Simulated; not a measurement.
A run of the program is set up as follows.

Contents of input.yaml:

```yaml
crystal:
  lattice:
    - [3.05410226, 0.0, 0.0]
    - [0.0, 3.1121116, 0.0]
    - [0.0, 0.0, 4.87711312]
  atoms:
    - { symbol: Mg, position: [0.0, 0.0, 0.0] }
    - { symbol: Se, position: [0.0, 0.5, 0.5] }
hamiltonian:
  xc: pbesol
  pseudopotentials: { kind: paw }
kpoints:
  mp_grid: { grid: [7, 7, 5] }
scf:
  occupations: { method: fermi_dirac, width: 0.05 }
phonons:
  method: dfpt
```

Potentials or basis: built-in PAW.

The run is started by

```console
$ dft run input.yaml --threads 2 --pin off --max-ram 5632MiB --backend cpu --events-out ev --progress --plain --runs-dir out
```

Q: Predict the highest phonon frequency at Γ.

A: 122 cm⁻¹.

Q: Estimate the band gap on the k mesh.

A: None (metal or under the smearing width).

Phonon frequencies in cm⁻¹ (negative: imaginary):
```csv
q point,frequencies
"(0.000, 0.000, 0.000)",-7 0 0 0 95 122
```

Time and hardware: the PBEsol phonon run behind this took 11 s (wall time) on 2 threads of Arm Neoverse V1, with a peak memory of 0.42 GiB. The host was shared with other jobs. The program was a development build.
